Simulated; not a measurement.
The elements of this relaxed trial crystal are hidden behind letters.

```
lattice vectors (Å)
   2.8992    0.0000    0.0000
   0.0000    2.8992    0.0000
   0.0000    0.0000    6.1696
fractional positions
X 0.0000 0.0000 0.0000
Z 0.5000 0.5000 0.2970
Z 0.5000 0.5000 0.7030
```

Level of theory: DFT PBE, scalar-relativistic, plane waves, PAW. The final run on the 3-atom cell used 420 eV, a Γ-centred 16×16×8 mesh, 0.10 eV smearing and no spin polarisation.

- Space group: P4/mmm (No. 123)
- Conventional cell: a = 2.899 Å, c = 6.170 Å
- Volume per atom: 17.29 Å³
- Density: 6.18 g/cm³
- Formation energy: −0.32 eV/atom
- Gap on the 16×16×8 mesh of the 3-atom cell: 0 eV (a metal)

Energies are uncorrected and count from the elements' standard states at the same level.

Task: X is a d-block element of period 4 and Z is a p-block element of period 4. Which elements are they?

Result: X = Ti, Z = Ge, so the formula is TiGe2. Density times volume gives a mean mass of 6.18 × 17.29/1.6605 = 64.3 u per atom, and this set has 64.4 u. Among the elements that the hints allow, noble gases aside, only these give it. Ti has 8 Ge at 2.75 Å and 4 Ti at 2.90 Å; Ge has 1 Ge at 2.51 Å, 4 Ti at 2.75 Å and 4 Ge at 2.90 Å.

A structure relaxed within its symmetry needn't be a true minimum.

Wall-clock times with 3 atoms in the input, where recorded: PBE single point (2 runs), 2.4 to 8.6 s each; PBE cell relaxation (2 runs), 9.4 to 61 s each. They ran on one thread of Arm Neoverse V1. Each time covers all that its run computed. The hosts were shared, and the program was a development build.
